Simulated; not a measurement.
Level of theory: DFT PBE, scalar-relativistic, plane waves, PAW. All cells share a 420 eV cutoff and Γ-centred k meshes spaced at most about 0.3 Å⁻¹ (about 0.25 or finer for metals, 2π included). No spin polarisation in the final relaxations.

Each of these unrelaxed guesses is relaxed in cell and atoms within its symmetry. A guess keeps its type if space group and coordination stay and the shape of the cell changes little (axis ratios within about 15 %, angles within 6°); the volume may change.

1. Te2Pd

```
Te Pd
1.0
     3.04587   -3.45293    0.00000
     3.04587    3.45293    0.00000
     0.00000    0.00000    4.11332
Te Pd
2 1
Direct
  0.68217 0.68217 0.00000
  0.31783 0.31783 0.00000
  0.00000 0.00000 0.00000
```

2. Te2Pd

```
Te Pd
1.0
     3.10194    0.00000    0.00000
     0.00000    3.10194    0.00000
     0.00000    0.00000   10.33528
Te Pd
2 1
Direct
  0.00000 0.00000 0.25434
  0.00000 0.00000 0.74566
  0.00000 0.00000 0.50000
```

**Question.** Which keep their type?

**Answer.** Guess 2 keeps its type.

```tsv
guess	kept	start group	end group	V start (Å³/atom)	V end	b/a and c/a, end over start	nearest neighbours start	nearest neighbours end
1	no	Cmmm	Cmmm	28.8	27.8	1.29, 0.76	Pd 2, Te 2	Pd 2, Te 1
2	yes	P4/mmm	P4/mmm	33.1	28.9	1.00, 0.89	Pd 2, Te 1	Pd 2, Te 1
```

Neighbours count within 15 % of an atom's shortest distance; end groups are read at 0.02 Å (0.05 Å in metals).

No dispersion correction is applied, so the spacing and binding between layers, chains or molecules are poorly described (P4/mmm), and this can change margins and order among such cells. These runs have no spin–orbit coupling, which can matter for Te. Cells relaxed within their symmetry can be saddle points.

Of two of the runs behind this (PBE cell relaxation; inputs of 3 atoms), the shorter took 58 s of wall time and the longer 4.4 min, on one thread of AMD EPYC 7R43 (Zen 3). Launch command: `dft run input.yaml --threads 1 --pin off --max-ram 2560MiB --backend cpu --events-out ev --progress --plain --runs-dir out`. The hosts were shared, and the program was a development build.
